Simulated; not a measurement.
# MgO: the cell at several levels of theory

The task here is to estimate one member of a computed series from the others.

Program: an electronic-structure code. PAW datasets, plane waves, zero pressure. The structure was generated, not taken from experiment, and needn't be the ground state; spin polarisation is off.

**The structure to begin with**

The sheet's in-plane cell has a = 3.061 Å, b = 3.061 Å (γ = 120.0°), and its outermost atoms lie 0.40 Å apart along the normal. Mg has 3 O at 1.81 Å; O has 3 Mg at 1.81 Å.

Structure file:

```
CELL_PARAMETERS angstrom
3.06104 0.00000 0.00000
-1.53052 2.65094 0.00000
0.00000 0.00000 16.00000
ATOMIC_POSITIONS crystal
Mg 0.33333 0.66667 0.50000
O 0.66667 0.33333 0.52500
```
The sheet repeats along a and b alone.

Set-up of the first run:

The input, input.yaml:

```yaml
crystal:
  lattice:
    - [3.0610403499, 0.0, 0.0]
    - [-1.5305201749, 2.650938705, 0.0]
    - [0.0, 0.0, 16.0]
  atoms:
    - { symbol: Mg, position: [0.3333333333, 0.6666666667, 0.5] }
    - { symbol: O, position: [0.6666666667, 0.3333333333, 0.525] }
  periodic: [true, true, false]
kpoints:
  mp_grid: { grid: [12, 12, 1] }
hamiltonian:
  xc: pbe
scf:
  occupations: { method: fermi_dirac, width: 0.02 }
relax:
  f_tol: 0.005
  cell: {}
```

Steps of the session up to this table: PBE: cell and atoms; Relaxation with r2SCAN; PBEsol: cell and atoms; Relaxation with LDA; Relaxation with HSE06.

One table of the session follows, with a row left open; its other results are not shown here.

```
 level  a (Å)  area (Å²/atom)
   PBE      ?               ?
r2SCAN  3.273           4.638
PBEsol  3.281           4.662
   LDA  3.245           4.559
 HSE06  3.271           4.633
```

Estimate the missing values for PBE.

The run gave: a (Å): 3.301; area (Å²/atom): 4.719. In the column «a (Å)» it is the highest.

What this shows: From the start to the first minimum the area moved by +16.3 %. The area runs from LDA (least) to PBE (most), a spread of 3.5 %, or 1.7 % in length if all axes shared it alike. The meshes differ: PBE 12×12×1, r2SCAN 12×12×1, PBEsol 12×12×1, LDA 12×12×1, HSE06 6×6×1.

Caveats from the session: Warnings in the runs' records: band table not solved further, structure snapped to symmetry, slab cell height set.

Wall times with 2 atoms in the input: PBEsol relaxation, 26 s; LDA relaxation, 32 s; r2SCAN relaxation, 32 s; PBE relaxation, 71 s; HSE06 relaxation, 76 s. They ran on one NVIDIA H100 GPU, with 2 threads of AMD EPYC 7R13 (Zen 3). Each time covers all that its run computed. The hosts were shared with other jobs. The program was a development build.
